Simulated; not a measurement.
Two states of CoCl

```
CELL_PARAMETERS angstrom
5.50349 3.13403 0.02552
-1.82866 3.12392 0.00204
1.85428 3.14210 5.17680
ATOMIC_POSITIONS crystal
Cl 0.07000 0.33970 0.19521
Co 0.55555 0.85394 0.23019
Cl 0.46104 0.07271 0.80412
Cl 0.00222 0.64551 0.70847
Co 0.98421 0.01562 0.98049
Co 0.53542 0.48792 0.02402
Cl 0.21967 0.26203 0.51831
Co 0.76603 0.79781 0.48076
```

The numbers come from plane-wave PAW DFT: r2SCAN, with U_eff = 5.22 eV on Co d (all-electron-ortho-atomic projectors), 500 eV, 4×5×4 (shifted by 0.5, 0, 0 steps) k points, fermi-dirac occupations (width 0.1 eV). Nothing was relaxed. The cell carries a charge of -1 e on a uniform background.

State A: Co2 up, Co5 down, Co6 up, Co8 down (collinear spin). State B: Co2 down, Co5 up, Co6 up, Co8 up (collinear spin).

Problem. Which state is lower, and how do they differ?

Solution. State B is lower by 1.5 meV an atom at zero smearing. So small a gap isn't resolved on this mesh where a state is a metal.

| state | free energy (meV/atom) | largest moment in a small sphere (μB) | net moment (μB/cell) | gap on mesh (eV) | pressure (GPa) | largest force (eV/Å) |
| --- | --- | --- | --- | --- | --- | --- |
| A | 1.3 | 1.83 | 0.49 | metal | n/a | 8.28 |
| B | 0.0 | 1.79 | 3.32 | metal | n/a | 8.42 |

Origin: a cell with a point defect, so it need not be a known compound. Caveats: another magnetic order, which this cell may not hold, can open a gap; the k mesh is coarse if the cell is a metal; atoms or cell far from equilibrium; charged cell with a uniform background.

Cost: of two timed runs behind this (inputs of 8 atoms), the shorter took 3.5 min of wall time and the longer 4.7 min, on one thread (processor not recorded). The program was a development build.
